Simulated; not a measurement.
# fluorite-structured YbF2

Computed with an electronic-structure code (plane waves, PAW, 420 eV cutoff): PBE, scalar-relativistic, no spin polarisation, 5×5×5 k-mesh, Gaussian smearing of 0.05 eV; PAW files: the program's generated set soft_2.

```cif
data_structure
_symmetry_space_group_name_H-M 'P 1'
_symmetry_Int_Tables_number 1
_cell_length_a 7.9821
_cell_length_b 7.9821
_cell_length_c 3.9911
_cell_angle_alpha 60.000
_cell_angle_beta 60.000
_cell_angle_gamma 60.000
_cell_volume 179.81
loop_
_atom_site_label
_atom_site_type_symbol
_atom_site_fract_x
_atom_site_fract_y
_atom_site_fract_z
_atom_site_occupancy
Yb1 Yb 0.00000 0.00000 0.00000 1
F1 F 0.12500 0.12500 0.25000 1
F2 F 0.37500 0.37500 0.75000 1
Yb2 Yb 0.00000 0.50000 0.00000 1
F3 F 0.12500 0.62500 0.25000 1
F4 F 0.37500 0.87500 0.75000 1
Yb3 Yb 0.50000 0.00000 0.00000 1
F5 F 0.62500 0.12500 0.25000 1
F6 F 0.87500 0.37500 0.75000 1
Yb4 Yb 0.50000 0.50000 0.00000 1
F7 F 0.62500 0.62500 0.25000 1
F8 F 0.87500 0.87500 0.75000 1
```

The cell came from substitution into a structure type; whether the compound takes it is for experiment to say.

The cell above (space group Fm-3m at a tolerance of 0.05 Å) comes from a relaxation within its symmetry on a finer mesh. All atoms were then moved at random (spread 0.15 Å) and the cell was relaxed without symmetry.

Q: Does the structure survive?

A: It returns: the energy ends within 0.1 meV/atom of the undisturbed cell and space group Fm-3m is found again (tolerance 0.05 Å). The test covers only distortions that fit this cell.

```json
{"step (a selection, trial steps included)": "1", "E − E(end) (meV/atom)": "279.6"}
{"step (a selection, trial steps included)": "2", "E − E(end) (meV/atom)": "76.5"}
{"step (a selection, trial steps included)": "3", "E − E(end) (meV/atom)": "12.0"}
{"step (a selection, trial steps included)": "4", "E − E(end) (meV/atom)": "0.0"}
{"step (a selection, trial steps included)": "5", "E − E(end) (meV/atom)": "0.0"}
```

Without a U the 4f levels of Yb lie too near the Fermi level, so their share of the states there, and what hangs on it, is overstated. No spin–orbit coupling, a notable omission for heavy elements. Spin polarisation wasn't allowed in this run, so with an open shell this may not be the ground state. The k-mesh is coarse, so small energy differences aren't converged.

Wall time of the runs with 12 atoms in the input, where recorded: PBE single point, 16 s; PBE cell relaxation, 9.6 min. They ran on 2 threads of Arm Neoverse V2. Launch command: `dft run input.yaml --threads 2 --pin off --max-ram 2662MiB --backend cpu --events-out ev --progress --plain --runs-dir out`. This isn't a like-for-like benchmark. The hosts were shared with other jobs. The program was a development build.
